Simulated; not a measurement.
A relaxation of cell and atoms of an ordered 8-atom cell of B₄SbN₃ on the zincblende lattice (R3m) with the program, at the level r2SCAN. It starts from the PBE minimum.

Input file:
```yaml
crystal:
  lattice:
    - [1.3396624307, 0.773454465, 11.7144235103]
    - [-1.3396624307, 0.773454465, 11.7144235103]
    - [0.0, -1.5469089299, 11.7144235103]
  atoms:
    - { symbol: "N", position: [0.0242214993, 0.0242214993, 0.0242214993] }
    - { symbol: "N", position: [0.7500374821, 0.7500374821, 0.7500374821] }
    - { symbol: "N", position: [0.4761282552, 0.4761282552, 0.4761282552] }
    - { symbol: Sb, position: [0.2249804769, 0.2249804769, 0.2249804769] }
    - { symbol: B, position: [0.7056026595, 0.7056026595, 0.7056026595] }
    - { symbol: B, position: [0.4314582433, 0.4314582433, 0.4314582433] }
    - { symbol: B, position: [0.1565618565, 0.1565618565, 0.1565618565] }
    - { symbol: B, position: [0.9810095272, 0.9810095272, 0.9810095272] }
kpoints:
  mp_grid: { grid: [10, 10, 10] }
hamiltonian:
  xc: r2scan
scf:
  occupations: { method: fermi_dirac, width: 0.02 }
relax:
  f_tol: 0.005
  cell: {}
```

Run as `dft run input.yaml --threads 4 --pin off --max-ram 6451MiB --backend cpu --events-out ev --progress --plain --runs-dir out`. It took 100 s on 4 threads of Arm Neoverse V2 (shared host), load about 0.8 per core; peak host memory 0.66 GiB.

Q: What does the program print?

A: The log, with set-up remarks and timings taken out:
```
Functional definition: r2SCAN
Crystal: 8 atoms, lattice volume = 72.829 Å³
Basis set: ecut = 500 eV, 1837 PW (Γ), FFT grids on a1−a3, a2−a3, a3
Bands: 29, of which v1, the nominal top of the filled ones, is band 21 counted from 1 (20 counted from 0)
Symmetry: 6 space group operations
Space group: R3m (ITA 160)
k-points: 116 of 1000 (time reversal used)
preconditioner: auto → none  [metal: Δε(μ)=0.040 eV  σ=0.020 eV  ℏωp=24.6 eV  sad-step TF]
relax step 1: F+E_penalty+E_count = -8281.47601951 eV  max|allowed force component| = 1.501e-1 eV/Å  Δτ_max = 0.0000 Å  P = -2.527 GPa  Ω = 72.829 Å³
relax step 2: F+E_penalty+E_count = -8281.47584191 eV  max|allowed force component| = 2.091e-1 eV/Å  Δτ_max = 0.1547 Å  P = -0.101 GPa  Ω = 74.226 Å³
relax step 3: F+E_penalty+E_count = -8281.48555988 eV  max|allowed force component| = 8.029e-2 eV/Å  Δτ_max = 0.0843 Å  P = -0.540 GPa  Ω = 73.186 Å³
relax step 4: F+E_penalty+E_count = -8281.46992255 eV  max|allowed force component| = 4.475e-1 eV/Å  Δτ_max = 0.0197 Å  P = +1.534 GPa  Ω = 72.486 Å³  (rejected)
relax step 5: F+E_penalty+E_count = -8281.48637162 eV  max|allowed force component| = 7.532e-3 eV/Å  Δτ_max = 0.0141 Å  P = -0.007 GPa  Ω = 72.840 Å³
relax step 6: F+E_penalty+E_count = -8281.48638902 eV  max|allowed force component| = 1.556e-3 eV/Å  Δτ_max = 0.0020 Å  P = +0.000 GPa  Ω = 72.804 Å³
relax step 7: F+E_penalty+E_count = -8281.48637789 eV  max|allowed force component| = 1.557e-3 eV/Å  Δτ_max = 0.0000 Å  P = +0.001 GPa  Ω = 72.804 Å³  (SCF on a basis re-selected at this cell)
SCF converged after 7 iterations
Free energy (F): -8281.486378 eV
Internal energy: -8281.480041 eV  (E = F + TS)
E sigma→0 (E₀):  -8281.483210 eV
Entropy (-TS):   -0.006337 eV (-0.792 meV/atom)
Fermi energy:    11.781889 eV
--- Forces (eV/Å), atoms counted from 1 ---
  atom   1  N       0.00000      0.00000    -0.00155
  atom   2  N       0.00000      0.00000    -0.00085
  atom   3  N       0.00000      0.00000      0.00101
  atom   4  Sb      0.00000      0.00000      0.00093
  atom   5  B       0.00000      0.00000      0.00079
  atom   6  B       0.00000      0.00000      0.00052
  atom   7  B       0.00000      0.00000    -0.00156
  atom   8  B       0.00000      0.00000      0.00070
--- Stress (GPa, compression-positive) ---
        0.000408       0.000000       0.000000
        0.000000       0.000408       0.000000
        0.000000       0.000000       0.001508
  P = ⅓ Tr σ = 0.0008 GPa (0.008 kbar)
--- Relaxed structure (6 steps of the walk, 5 accepted, 1 SCFs on fresh bases) ---
  F+E_penalty+E_count = -8281.48637789 eV   max|allowed force component| = 1.557e-3 eV/Å
  cell:  # Å, volume = 72.8040 Å³
    - [1.334285, 0.770350, 11.805042]
    - [-1.334285, 0.770350, 11.805042]
    - [0.000000, -1.540700, 11.805042]
  atoms:
    - { symbol: N, position: [0.025033, 0.025033, 0.025033] }
    - { symbol: N, position: [0.750170, 0.750170, 0.750170] }
    - { symbol: N, position: [0.475563, 0.475563, 0.475563] }
    - { symbol: Sb, position: [0.223433, 0.223433, 0.223433] }
    - { symbol: B, position: [0.706236, 0.706236, 0.706236] }
    - { symbol: B, position: [0.431410, 0.431410, 0.431410] }
    - { symbol: B, position: [0.155916, 0.155916, 0.155916] }
    - { symbol: B, position: [0.982240, 0.982240, 0.982240] }
```
Iteration counts and the last digits belong to this one run.

The walk took 6 steps, besides SCFs solved again on a fresh basis, and changed the volume by 0.0 %. The last SCF, on a fresh basis, lies 1.3 meV an atom below the first. Final cell: the symmetry is R3m (No. 160, trigonal); conventional cell a = 2.669 Å, c = 35.415 Å, 9.10 Å³ an atom. Around N lie 4 B at 1.52–1.62 Å; around N lie 4 B at 1.56–1.62 Å; around Sb lie 1 B at 2.39 Å and 6 Sb at 2.67 Å; around B lie 4 N at 1.56–1.62 Å; around B lie 3 N at 1.62 Å and 1 Sb at 2.39 Å; around B lie 1 N at 1.52 Å.

All values are calculated for a non-magnetic cell, which may be hypothetical.
